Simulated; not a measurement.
Level of theory: DFT PBE, scalar-relativistic, plane waves, PAW. All cells share a 420 eV cutoff and Γ-centred k meshes spaced about 0.3 Å⁻¹ or finer (0.25 for metals, 2π included). No spin polarisation.

Temperature and zero-point effects are left out.

Two forms of Ge₂Bi₂S were relaxed alike.

A.

```yaml
crystal:
  lattice:
    - [3.27194, 0.00000, 0.00000]
    - [0.00000, 6.02267, 0.00000]
    - [0.00000, 0.00000, 6.83273]
  atoms:
    - { symbol: Ge, position: [0.00000, 0.00000, 0.77678] }
    - { symbol: Ge, position: [0.00000, 0.00000, 0.22322] }
    - { symbol: Bi, position: [0.00000, 0.50000, 0.77453] }
    - { symbol: Bi, position: [0.00000, 0.50000, 0.22547] }
    - { symbol: S, position: [0.50000, 0.00000, 0.50000] }
```

B.

```yaml
crystal:
  lattice:
    - [6.05080, -3.68698, 0.00000]
    - [6.05080, 3.68698, 0.00000]
    - [0.00000, 0.00000, 7.09200]
  atoms:
    - { symbol: Ge, position: [0.29915, 0.00463, 0.21785] }
    - { symbol: Ge, position: [0.99537, 0.70085, 0.21785] }
    - { symbol: Ge, position: [0.70085, 0.99537, 0.71785] }
    - { symbol: Ge, position: [0.00463, 0.29915, 0.71785] }
    - { symbol: Bi, position: [0.92047, 0.35460, 0.32785] }
    - { symbol: Bi, position: [0.64540, 0.07953, 0.32785] }
    - { symbol: Bi, position: [0.07953, 0.64540, 0.82785] }
    - { symbol: Bi, position: [0.35460, 0.92047, 0.82785] }
    - { symbol: S, position: [0.29082, 0.70918, 0.34551] }
    - { symbol: S, position: [0.70918, 0.29082, 0.84550] }
```

Question: Which is lower in energy, and by how much?

Answer: B is lower, by 120 meV/atom. A has space group Pmmm (No. 47), 26.9 Å³/atom and no gap on its mesh; B has space group Cmc2_1 (No. 36), 31.6 Å³/atom and no gap. Counting Bi or Ge atoms around S (for each partner element, those within 1.25 times its shortest distance or 1.15 times the sum of covalent radii, where it is the nearest in units of that sum or under 1.3), A has S 4 and B has S 2. The lower one is the more open, so pressure narrows the difference. In A, around Ge lie 2 S at 2.50 Å and 2 Bi at 3.01 Å; Bi has 2 Ge at 3.01 Å, 1 Bi at 3.08 Å and 2 Bi at 3.27 Å; around S lie 4 Ge at 2.50 Å. In B, Ge has 1 S at 2.31 Å and 3 Bi at 2.80–2.85 Å; around Bi lie 3 Ge at 2.80–2.85 Å; around S lie 2 Ge at 2.31 Å. Both come from trial cells of a structure search.

Spin–orbit coupling, which can matter for Bi, is left out. With atoms moved at random, B came back. A had no clear such test and can be a saddle point.

Wall time of the runs, where recorded: PBE cell relaxation (2 runs, 5 to 10 atoms), 1.7 to 6.3 min each on one thread; PBE phonon run, 26 min on 3 threads. They ran on Intel Xeon 6975P-C (Granite Rapids). Launch command of the longest: `dft run input.yaml --threads 3 --pin off --max-ram 7680MiB --backend cpu --events-out ev --progress --plain --runs-dir out`. Each time covers all that its run computed. The hosts were shared, so the times are rough. The program was a development build.
